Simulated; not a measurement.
CrF2:

```xyz
6
Lattice="2.6794 1.6442 3.7823 2.6794 -1.6442 3.7823 5.3642 0.0000 0.0000" Properties=species:S:1:pos:R:3 pbc="T T T"
Cr    0.0000    0.0000    0.0000
Cr    5.3615    0.0000    3.7823
F     3.6893    0.0000    1.0927
F     3.6866    0.0000    4.8750
F     7.0365    0.0000    2.6896
F     7.0338    0.0000    6.4719
```

The cell comes from a database or a generator and needn't be the stable form of this composition.

The cell isn't the ideal one: another cell of the same crystal, with 6 atoms.

Base run:

| Quantity | Value |
| --- | --- |
| Program | unnamed code |
| Functional | PBEsol |
| Potentials or basis | built-in PAW |
| Cutoff | 420 eV (not typed: the program's choice for these potentials) |
| k mesh | 6 × 6 × 4 |
| Occupations | gaussian, width 0.05 eV |
| Spin | collinear spin, antiferromagnetic start |
| Starting moments | [3.0, -3.0, 0.0, 0.0, 0.0, 0.0] μB |
| Hubbard terms | Cr d U = 2 eV |

Its results: band gap on the k mesh 0.90 eV; pressure 2.6 GPa; net moment 0.00 μB per cell; site moments Cr +3.11, -3.11; F -0.02, +0.02 μB; largest force 1.456 eV/Å.

**Question.** The run is repeated on the same cell with these changes: functional from PBEsol to PBE. What comes out?

**Answer.** Band gap on the k mesh 1.07 eV; pressure 8.6 GPa; net moment 0.00 μB per cell; site moments Cr +3.12, -3.12; F -0.02, +0.02 μB; largest force 1.346 eV/Å.

PBE binds less tightly than PBEsol, so the same cell stands under more pressure.

Caveats: the magnetic or orbital state may not be the lowest; forces of over 1 eV/Å show positions far from the minimum, so gaps and moduli don't describe the material at rest; the PAW data sets come from PBE, with cores solved anew for the run's functional, which leaves a small shift of forces and pressure (some runs).

A k mesh can miss the band edges.

Wall times with 6 atoms in the input: PBEsol+U single point, 6.2 s; PBE+U single point, 7.1 s. They ran on 2 threads of Arm Neoverse V2. Launch command: `dft run input.yaml --threads 2 --pin off --max-ram 5632MiB --backend cpu --events-out ev --progress --plain --runs-dir out`. Each time covers all that its run computed. The hosts were shared, and the program was a development build.
